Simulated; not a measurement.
input.yaml

```yaml
crystal:
  lattice:
    - [2.7537475404, 0.0, 0.0]
    - [0.0, 2.7537475404, 0.0]
    - [0.0, 0.0, 2.7537475404]
  atoms:
    - { symbol: As, position: [0.0, 0.0, 0.0] }
hamiltonian:
  xc: rpbe
  pseudopotentials:
    kind: paw
    paw:
      As: "pseudopotentials/As.paw"
basis:
  ecutwfc: 420
  fft_grid_basis: typed
kpoints:
  mp_grid: { grid: [13, 13, 13], shift: [0, 0, 0] }
magnetization:
  spin_polarized: false
scf:
  occupations: { method: fermi_dirac, width: 0.1 }
  lower_state_search: "off"
output:
  stress: true
```

and its output:

```
Engine: dft, aarch64-unknown-linux-gnu
Pseudopotentials: kind: paw
Pseudopotential: As, paw, valence charge 15, recommended cutoff 420 eV (normal) 
Functional definition: RPBE
  parameter kappa = 0.804
  parameter beta = 0.06672455060314922
  exchange = rpbe_x(kappa = kappa, mu = beta*pi^2/3)
  correlation = pbe_c(beta = beta)
Crystal: 1 atoms, lattice volume = 20.882 Å³
Basis set: ecut = 420 eV, 437 PW (Γ)
Bands: 12, of which v1, the nominal top of the filled ones, is band 8 counted from 1 (7 counted from 0)
Symmetry: 48 space group operations
Space group: Pm-3m (ITA 221), of the structure as read, at distance tolerance 2.8e-5 Å
k-points: 84 of 2197
Non-local potential: As, projectors of the file, l = 0: 2, l = 1: 2, l = 2: 3, l = 3: 1
PAW form: soft (Blöchl's): semilocal exchange-correlation on the pseudo side does not see the compensation charge
PAW frozen core: As, regenerated for the run's functional, and the local potential with it (the file was generated under x = pbe(κ = 0.804, μ = 0.2195149727645171), c = pbe(β = 0.06672455060314922))
PAW one-centre angular grid: As, 590 points (default); XC on 64 Gauss nodes
Initial density: superposition of atomic densities (neutral atoms: chi_scale 0, normalization atom), corrected by the library's trained network
Initial wavefunctions: pseudopotential atomic-orbital guess
Functional: x = rpbe, c = pbe(β = 0.06672455060314922)
SCF iter   1: F=—  HF=-4861.859413 eV  |F-HF|=—  |Δ(HF+E_count)|=         —  Δρ=1.56e-3  dr2=1.60e-4  ethr=1.77e-3  ⟨swp⟩=5.2  Hψ=6062  notcnv=0
SCF iter   2: F=—  HF=-4861.859328 eV  |F-HF|=—  |Δ(HF+E_count)|=   8.51e-5  Δρ=1.01e-3  dr2=9.05e-5  ethr=1.07e-6  ⟨swp⟩=2.0  Hψ=2311  notcnv=0
SCF iter   3: F=—  HF=-4861.859415 eV  |F-HF|=—  |Δ(HF+E_count)|=   8.77e-5  Δρ=3.97e-4  dr2=1.48e-5  ethr=6.03e-7  ⟨swp⟩=2.0  Hψ=1163  notcnv=0
SCF iter   4: F=—  HF=-4861.859442 eV  |F-HF|=—  |Δ(HF+E_count)|=   2.64e-5  Δρ=4.16e-5  dr2=5.17e-7  ethr=9.87e-8  ⟨swp⟩=2.0  Hψ=1198  notcnv=0
iter 5 did not close the SCF: its close was put off for the readings that it lacked (scf_convergence_deferred on its scf_iter line)
SCF iter   5: F=-4861.859442 eV  HF=-4861.859442 eV  |F-HF|=1.43e-8  |Δ(HF+E_count)|=   4.58e-7  Δρ=9.39e-6  dr2=2.01e-8  ethr=3.45e-9  ⟨swp⟩=2.0  Hψ=1199  notcnv=0
SCF iter   6: F=-4861.859442 eV  HF=-4861.859442 eV  |F-HF|=6.64e-11  |Δ(HF+E_count)|=   9.22e-9  Δρ=9.87e-7  dr2=1.67e-10  ethr=1.34e-10  ⟨swp⟩=2.0  Hψ=3006  notcnv=0
SCF 1 converged in 6 iterations: F = -4861.859442 eV  dr2 = 1.67e-10
SCF converged after 6 iterations
Free energy (F): -4861.859442 eV
Harris-Foulkes:  -4861.859442 eV  (|F-HF|=6.64e-11)
Internal energy: -4861.849477 eV  (E = F + TS)
E sigma→0 (E₀):  -4861.854460 eV
Entropy (-TS):   -0.009965 eV (-9.965 meV/atom)
Fermi energy:    10.972046 eV
--- Per-component energies (eV) ---
  E_band       = -225.943810
  E_kinetic    = 101.589559
  E_local      = -1594.388993  (includes V_loc(G=0)·N_el)
  E_nonlocal   = -672.153413
  E_hartree    = 891.478954
  E_xc         = -78.946219
  E_vxc        = -78.720438  (∫ρ·V_xc dr)
  E_paw        = -1840.084781  (= ΣΔE_a)
  E_vpaw       = 234.771051  (= ΣTr[D̂ρ^β])
  E_aug_tail   = 0.000005  (compensation charges beyond the density's cutoff)
  E_ewald      = -1669.110435
  E_core_change = -0.234155  (= ΣΔE_core)
  E_smearing   = -0.009965  (= −TS)
  E_closure    = -0.000000  (closes the sum)
  Σ components = -4861.859442   (vs F -4861.859442, Δ=0.00e0)
--- Stress (GPa, compression-positive) ---
       -0.350810       0.000000       0.000000
       -0.000000      -0.350810       0.000000
        0.000000       0.000000      -0.350810
  P = ⅓ Tr σ = -0.3508 GPa (-3.508 kbar)
```

Run time: the RPBE equation of state behind this took 0.7 s (wall time) on 2 threads (processor not recorded). The program was a development build.
